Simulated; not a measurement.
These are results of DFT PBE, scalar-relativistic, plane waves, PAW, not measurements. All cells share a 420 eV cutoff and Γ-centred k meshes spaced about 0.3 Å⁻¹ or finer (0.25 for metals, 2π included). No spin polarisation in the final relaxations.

Temperature and zero-point effects are left out. All come from trial cells, and lower structures may exist.

Problem. Order these relaxed structures of AlGa3N2 by energy, lowest first, with the energy over the lowest of them.
A.

Space group P3m1 (No. 156). a = 3.220 Å, b = 3.220 Å, c = 9.357 Å, α = 90.00°, β = 90.00°, γ = 120.00°
```tsv
atom	site	symmetry	x	y	z
Al	1b	3m.	0.3333	0.6667	0.2547
Ga	1a	3m.	0.0000	0.0000	0.9774
Ga	1c	3m.	0.6667	0.3333	0.5266
Ga	1a	3m.	0.0000	0.0000	0.7102
N	1b	3m.	0.3333	0.6667	0.0524
N	1c	3m.	0.6667	0.3333	0.3158
```

B.

Space group Pm (No. 6). a = 4.816 Å, b = 3.214 Å, c = 5.839 Å, α = 90.00°, β = 90.14°, γ = 90.00°
```csv
atom,site,symmetry,x,y,z
Al,1b,m,0.2510,0.5000,0.2619
Ga,1a,m,0.9183,0.0000,0.9302
Ga,1b,m,0.4097,0.5000,0.6868
Ga,1a,m,0.7538,0.0000,0.3585
N,1b,m,0.1484,0.5000,0.9441
N,1a,m,0.6438,0.0000,0.6935
```

C.

Space group P-3m1 (No. 164). a = 3.173 Å, b = 3.173 Å, c = 9.468 Å, α = 90.00°, β = 90.00°, γ = 120.00°
| atom | site | symmetry | x | y | z |
| --- | --- | --- | --- | --- | --- |
| Al | 1a | -3m. | 0.0000 | 0.0000 | 0.0000 |
| Ga | 2d | 3m. | 0.6667 | 0.3333 | 0.7068 |
| Ga | 1b | -3m. | 0.0000 | 0.0000 | 0.5000 |
| N | 2d | 3m. | 0.6667 | 0.3333 | 0.8973 |

Solution. A (0 meV/atom), C (342 meV/atom), B (387 meV/atom). Forms: A P3m1; C P-3m1; B Pm. Counting N atoms around Al and Ga (those within 1.25 times the shortest such distance or 1.15 times the sum of covalent radii; a plus sign parts nearer from farther groups; the shortest distance is added where it is long for a bond; a slash parts the counts of unlike sites): A has Al 4, Ga 1/3/3+3 from 3.7 Å; C has Al 6, Ga 1/6 from 4.2 Å; B has Al 1, Ga 1/3.

The P3m1 cell has imaginary phonons, to 87i cm⁻¹ on its k mesh, which in a cell without a gap can be an artefact. Without a clear test, and held by symmetry: P-3m1 and Pm. Some types were kept out of the candidates beforehand, so the set may lack a known form.

Time and hardware: 6 of the runs behind this (inputs of 6 atoms; 1 unconverged or failed) lasted 12 s to 12 min of wall time each (median 2.1 min), on one thread of Intel Xeon at 2.7 GHz. Launch command: `dft run input.yaml --threads 1 --pin off --max-ram 2560MiB --backend cpu --events-out ev --progress --plain --runs-dir out`. The hosts were shared with other jobs. The program was a development build.
